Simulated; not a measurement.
Theory: DFT PBE, scalar-relativistic, plane waves, PAW. Settings: cutoff 420 eV, Γ-centred meshes spaced at most about 0.3 Å⁻¹, and about 0.25 Å⁻¹ or finer for metals (2π included), Gaussian smearing. Spin is collinear in cells that carry moments; the others ran without spin or lost their moments.

Temperature and zero-point effects are left out.

**Question.** Order these relaxed structures of NbRu2N3 by energy, lowest first, with the energy over the lowest of them.
A.
(no moments)
```xyz
6
Lattice="2.1559 -5.0706 0.0000 2.1559 5.0706 0.0000 0.0000 0.0000 3.0442" Properties=species:S:1:pos:R:3 pbc="T T T"
Nb    0.0000    0.0000    0.0000
Ru    2.1559    1.6211    1.5221
Ru    2.1559   -1.6211    1.5221
N     2.1559    0.0000    0.0000
N     2.1559    3.6125    1.5221
N     2.1559   -3.6125    1.5221
```

B.
(parallel moments up to 0.9 μB)
```xyz
6
Lattice="3.9285 0.0000 0.0000 0.0000 3.9285 0.0000 0.0000 0.0000 5.0652" Properties=species:S:1:pos:R:3 pbc="T T T"
Nb    1.9643    1.9643    2.5326
Ru    0.0000    0.0000    0.0000
Ru    1.9643    1.9643    0.0000
N     0.0000    1.9643    0.0000
N     1.9643    0.0000    0.0000
N     0.0000    0.0000    2.5326
```

C.
(no moments)
```xyz
6
Lattice="5.0603 0.0000 0.0000 -2.5302 4.3824 0.0000 0.0000 0.0000 2.9664" Properties=species:S:1:pos:R:3 pbc="T T T"
Nb    0.0000    0.0000    0.0000
Ru    2.5302    1.4608    0.0000
Ru    0.0000    2.9216    0.0000
N     1.2651    2.1912    1.4832
N     2.5302    0.0000    1.4832
N    -1.2651    2.1912    1.4832
```

**Answer.** A (0 meV/atom), C (810 meV/atom), B (999 meV/atom). Forms: A Cmmm; C P6/mmm; B P4/mmm. Counting N atoms around Nb and Ru (those within 1.25 times the shortest such distance or 1.15 times the sum of covalent radii, 1.27 where that leaves under three; a plus sign parts nearer from farther groups; the shortest distance is added where it exceeds 1.18 times the sum of covalent radii): A has Nb 6, Ru 5; C has Nb 12 from 2.9 Å, Ru 6; B has Nb 4+8 from 2.8 Å, Ru 4. All come from invented guesses. Even the lowest of the cells shown lies +0.17 eV/atom against the elements.

Another magnetic order may lie lower. Cells relaxed within their symmetry can be saddle points. Some types were kept out of the candidates beforehand, so the set may lack a known form.
